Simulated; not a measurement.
The calculation used DFT PBE, scalar-relativistic, plane waves, PAW. Settings: cutoff 420 eV, Γ-centred meshes spaced at most about 0.3 Å⁻¹, and about 0.25 Å⁻¹ or finer for metals (2π included), Gaussian smearing. No spin polarisation.

All energies are static (0 K, no zero-point motion).

Two forms of Ca4Zn3 were relaxed alike.

A.

```xyz
7
Lattice="6.0873 0.0000 0.0000 0.0000 6.0873 0.0000 0.0000 0.0000 6.0873" Properties=species:S:1:pos:R:3 pbc="T T T"
Ca    3.0436    3.0436    3.0436
Ca    3.0436    0.0000    0.0000
Ca    0.0000    3.0436    0.0000
Ca    0.0000    0.0000    3.0436
Zn    3.0436    3.0436    0.0000
Zn    0.0000    3.0436    3.0436
Zn    3.0436    0.0000    3.0436
```

B.

```xyz
7
Lattice="6.7065 0.0000 0.0000 -3.3533 5.8080 0.0000 0.0000 0.0000 5.4557" Properties=species:S:1:pos:R:3 pbc="T T T"
Ca    0.0000    0.0000    2.7279
Ca    3.3533    0.0000    0.0000
Ca   -1.6766    2.9040    0.0000
Ca    1.6766    2.9040    0.0000
Zn    0.0000    3.8720    2.7279
Zn    3.3533    1.9360    2.7279
Zn    0.0000    0.0000    0.0000
```

Problem. Which form is favoured at zero pressure, and by what margin per atom?

Solution. A is lower, by 90 meV/atom. A has space group Pm-3m (No. 221), 32.2 Å³/atom and no gap on its mesh; B has space group P6/mmm (No. 191), 30.4 Å³/atom and no gap. Counting all near atoms (those within 1.25 times the shortest distance at each site; a plus sign parts nearer from farther groups; a slash parts the counts of unlike sites), A has Ca 4/6, Zn 6 and B has Ca 2/10, Zn 2+6/6+6. The lower one is the more open, so pressure narrows the difference. Both come from invented guesses.

Cells relaxed within their symmetry can be saddle points.
